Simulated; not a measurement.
**Is this Si₃Ni₂Pt structure a true minimum?**

It was reached by relaxing an invented guess, and it needn't be the stable form of this composition.

Method: DFT PBE, scalar-relativistic, plane waves, PAW. Plane waves to 420 eV, a k mesh through Γ of 12×4×8 on the computed 12-atom cell and Gaussian smearing (0.10 eV); no spin polarisation.

The cell below (12 atoms, space group Pmmn (No. 59)) is relaxed within its symmetry.

```xyz
12
Lattice="3.3214 0.0000 0.0000 0.0000 9.5681 0.0000 0.0000 0.0000 4.8428" Properties=species:S:1:pos:R:3 pbc="T T T"
Si    1.6607    3.0917    4.0879
Si    1.6607    6.4764    4.0879
Si    1.6607    0.0000    4.0496
Si    0.0000    1.6923    0.7549
Si    0.0000    4.7840    0.7932
Si    0.0000    7.8757    0.7549
Ni    1.6607    3.1843    1.6153
Ni    1.6607    6.3838    1.6153
Ni    0.0000    1.5998    3.2275
Ni    0.0000    7.9683    3.2275
Pt    1.6607    0.0000    1.6279
Pt    0.0000    4.7840    3.2149
```

For the test it was strained at random (σ = 1.5 % a component), the atoms were moved at random (σ = 0.05 Å), and all was relaxed again on a coarse 6×4×2 mesh (in the run’s order of axes) with 0.20 eV smearing, with no symmetry imposed.

These runs have no spin–orbit coupling, which can matter for Pt. Trial moments died out on the coarse mesh, so the last step has no spin; another magnetic start might hold.

**Question.** Does it come back?

**Answer.** It returns, within 2 meV/atom of the unmoved cell on that mesh and with the same symmetry when read at 0.1 Å. So it is stable against the distortions that fit this cell and that this random move excites. Modes that don't fit the cell aren't tested.

Wall time of the runs with 12 atoms in the input, where recorded: PBE single point (2 runs), 3.2 to 20 s each; PBE cell relaxation (2 runs), 43 s to 2.3 min each. They ran on 4 threads of Intel Xeon Platinum 8488C (Sapphire Rapids). Launch command: `dft run input.yaml --threads 4 --pin off --max-ram 8192MiB --backend cpu --events-out ev --progress --plain --runs-dir out`. The times give a sense of scale, and aren't a controlled comparison. The hosts were shared with other jobs. The program was a development build.
